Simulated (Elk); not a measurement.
# Lu (bcc type) with the speed of light scaled

```xyz
1
Lattice="-1.8667 1.8667 1.8667 1.8667 -1.8667 1.8667 1.8667 1.8667 -1.8667" Properties=species:S:1:pos:R:3 pbc="T T T"
Lu    0.0000    0.0000    0.0000
```

This is a prototype cell at a chosen volume, and whether it is the ground state is a separate question.

All numbers are LDA results (with spin–orbit coupling) from Elk 11.2.3 (with local patches), with a Γ-centred 15×15×15 k mesh, Fermi–Dirac smearing of 0.082 eV, R·Kmax = 7.5, lmax = 8, sphere radii Lu 2.60 bohr, no spin polarisation. Methods: all-electron APW+lo with Dirac cores.

Elk adds spin–orbit coupling in a second variation, which leaves splittings of heavy p states low (gaps of thallium halides came out 0.2 eV above those of Dirac's equation). Elk's basis wasn't converged run by run.

The speed of light is multiplied by the factor in the first column at a fixed cell: 100 is the non-relativistic limit, and factors under 1 make relativity stronger than in nature. Core levels are depths below the Fermi level (valence top where gapped); d and s states are counted within 12 eV under the Fermi level.

```csv
c/c0,"N(EF), interpolated DOS (states/eV/atom)",Lu 4s (eV),Lu 4p splitting (eV),centre of filled d (eV),filled s in the sphere (e),"sphere electrons − Z, Lu"
0.8,1.89,535.9,97.76,-1.27,0.38,-2.064
1,2.02,478.9,54.40,-1.14,0.30,-2.036
5,2.25,406.8,1.77,-0.93,0.22,?
100,2.25,404.3,0.00,?,0.22,-1.989
```

(1) Give the missing entry: row "100", column "centre of filled d (eV)".

(2) Give the missing entry: row "5", column "sphere electrons − Z, Lu".

Results:

(1) -0.92.

(2) -1.991.

Timing: 4 timed runs behind this needed 82 to 91 s of wall time each, on one thread of Arm Neoverse V2. Launch command: `OMP_NUM_THREADS=1 elk`. The hosts were shared with other jobs, which can slow a run.
